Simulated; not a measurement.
The elements of this relaxed trial crystal are hidden behind letters.

```
lattice vectors (Å)
  -1.9904    1.9919   14.1005
   1.9904   -1.9919   14.1005
   1.9904    1.9919  -14.1005
fractional positions
X 0.1790 0.4290 0.7500
X 0.7737 0.0237 0.7500
X 0.8210 0.5710 0.2500
X 0.2263 0.9763 0.2500
Z 0.5776 0.8276 0.7500
Z 0.0259 0.7759 0.2500
Z 0.6295 0.3795 0.2500
Z 0.3705 0.6205 0.7500
Z 0.4224 0.1724 0.2500
Z 0.9741 0.2241 0.7500
```

All numbers below come from an electronic-structure code, DFT PBE, scalar-relativistic, plane waves, PAW. Settings of the last relaxation (10-atom cell): 420 eV, 12×12×12 k points, Gaussian smearing of 0.01 eV, no spin polarisation.

```
Space group                                  : Imma (No. 74)
Conventional cell                            : a = 3.981 Å, b = 3.984 Å, c = 28.201 Å
Volume per atom                              : 22.36 Å³
Density                                      : 4.07 g/cm³
Energy over the elements                     : +0.013 eV/atom
Gap on the 12×12×12 mesh of the 10-atom cell : 0.29 eV
```

Energies are uncorrected and count from the elements' standard states at the same level.

Question: X is a p-block element of period 3 and Z is a p-block element of period 4. Which elements are they?

Answer: X = Si, Z = Ge, so the formula is Si2Ge3. Density times volume gives a mean mass of 4.07 × 22.36/1.6605 = 54.8 u per atom, and this set has 54.8 u. Among the elements that the hints allow, noble gases aside, only these give it. Si on its first site is surrounded by 2 Si at 2.40 Å and 2 Ge at 2.43 Å; around Si on its second site lie 4 Si at 2.40 Å; around Ge on its first site lie 4 Ge at 2.47 Å; 2 more sites not described.

Kohn–Sham gaps at this level usually fall short of measured ones. A later test with randomly moved atoms came back to the same energy, though modes that don't fit the test's cell weren't probed. Small gaps are read on the mesh alone, and bands can cross between its points.

Of two of the runs behind this (PBE cell relaxation; inputs of 10 atoms), the shorter needed 67 s of wall time and the longer 6.7 min, on one thread of Intel Xeon 6975P-C (Granite Rapids). Launch command: `dft run input.yaml --threads 1 --pin off --max-ram 2560MiB --backend cpu --events-out ev --progress --plain --runs-dir out`. The hosts were shared, and the program was a development build.
